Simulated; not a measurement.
This run works on a generated trial structure, not on a known crystal.

Input and command of a plane-wave DFT calculation:

```yaml
crystal:
  lattice:
    - [10.6019020023, 0.0, 0.0]
    - [-5.3009510012, 9.1815164624, 0.0]
    - [0.0, 0.0, 3.224787216]
  atoms:
    - { symbol: Hf, position: [0.3333333333, 0.6666666667, 0.25] }
    - { symbol: Hf, position: [0.6666666667, 0.3333333333, 0.75] }
    - { symbol: Cl, position: [0.7725234289, 0.5450468579, 0.25] }
    - { symbol: Cl, position: [0.2274765711, 0.7725234289, 0.75] }
    - { symbol: Cl, position: [0.5450468579, 0.7725234289, 0.75] }
    - { symbol: Cl, position: [0.4549531421, 0.2274765711, 0.25] }
    - { symbol: Cl, position: [0.7725234289, 0.2274765711, 0.25] }
    - { symbol: Cl, position: [0.2274765711, 0.4549531421, 0.75] }
basis:
  ecutwfc: 500
kpoints:
  mp_grid: { grid: [6, 6, 10] }
hamiltonian:
  xc: r2scan
scf:
  occupations: { method: gaussian, width: 0.1 }
output:
  forces: true
  stress: true
  eigenvalues: true
```

```bash
dft run input.yaml --threads 1 --pin off --max-ram 2560MiB --backend cpu --events-out ev --progress --plain --runs-dir out
```

Processor: Intel(R) Xeon(R) Platinum 8488C (Sapphire Rapids), 1 thread, on a host shared with other jobs.

Estimate time, memory and problem size.

About 61 s, peak memory 1.6 GiB. It solves 57 bands at 42 k points (after reduction by symmetry) with about 7961 plane waves, in 8 SCF iterations.
